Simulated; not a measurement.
A crystal relaxed with r2SCAN has space group F-43m (No. 216) and a = 6.937 Å.

```csv
atom,site,x,y,z
Xx,4a,0.0000,0.0000,0.0000
Sb,4d,0.2500,0.2500,0.7500
```

The r2SCAN gap is direct at X: 1.75 eV. The HSE06 gap is direct at X: 2.10 eV. PBE gives a direct gap of 1.46 eV at X. Meshes: r2SCAN 6×6×6, HSE06 4×4×4, PBE 6×6×6. r2SCAN's ε∞ is 7.0 in all directions.

Q: Which element is Xx?
A. La
B. Lu
C. Y
D. Sc

A: C. Xx is Y: YSb built on the zincblende prototype. Around Y lie 4 Sb at 3.00 Å; around Sb lie 4 Y at 3.00 Å.

Values at 0 K without nuclear motion; spin polarisation is off, and the phase may be a hypothetical one.

No spin-orbit coupling is included; it can move band edges with weight on the heavy atoms by tenths of an eV.

The meshes of the hybrids are coarse, so their gaps aren't converged to the digits shown.

Cost: 8 timed runs behind this (inputs of 2 atoms) took 1.8 to 69 s of wall time each (median 8.3 s), on 2 threads of Arm Neoverse V1. The hosts were shared, so the times are rough. The program was a development build.
